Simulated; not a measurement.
AlHO2: O-17 NMR of the central transition

Cell: a Materials Project structure (computed, not necessarily an observed phase), ions relaxed with PBE at fixed cell.

Space group Pnma (No. 62); a = 9.3871, b = 2.8380, c = 4.3860 Å.

```csv
site,Wyckoff,site symmetry,x,y,z
Al,4c,.m.,0.3573,0.2500,0.4497
H,4c,.m.,0.5931,0.2500,0.0855
O9,4c,.m.,0.6962,0.2500,0.7997
O13,4c,.m.,0.5553,0.2500,0.3027
```

One atom of each set is listed.

Computed with an electronic-structure code: DFT, PBEsol, plane waves and PAW, scalar-relativistic, 420 eV cutoff, Γ-centred 3×8×5 k-points, Fermi–Dirac smearing 0.02 eV.

O-17 has I = 5/2 and Q = -25.58 mb (Pyykkö 2018); at 11.7 T its Larmor frequency is ν₀ = 67.6 MHz. Only the quadrupole interaction is simulated: positions count from each site's isotropic chemical shift, and J coupling is left out, as are shift anisotropy and dipolar coupling, which fast spinning averages.

The O sites: O9 (4 atoms; 3 Al at 1.86–1.87 Å; also 3 H at 1.58–2.61 Å); O13 (4 atoms; 1 H at 1.02 Å, 3 Al at 1.97 Å; also 1 Al at 3.04 Å).

Fitted components of the simulated spectrum:

```
component  |C_Q| (MHz)     η
        A         1.66  0.54
        B         4.53  0.13
```

Task: Which site most likely gives which component?

Result: By the calculation, A is O9, B is O13. At O9 V_zz stands upright on the plane through its three neighbours (within 5°). At O13 V_zz points along its shortest bond, to H (within 3°). Like point charges on the first shell alone (each adding as 1/d³) would give the same order.

The largest force is 0.3 eV/Å, so the atoms aren't at the calculated equilibrium and relaxing them would move these values.

Time and hardware: the run behind this (16 atoms in its input) took 9.6 s on one thread of Intel Xeon Platinum 8375C (Ice Lake). Command: `dft run input.yaml --threads 1 --pin off --max-ram 2560MiB --backend cpu --events-out ev --progress --plain --runs-dir out`. The host was shared with other jobs. The program was a development build.
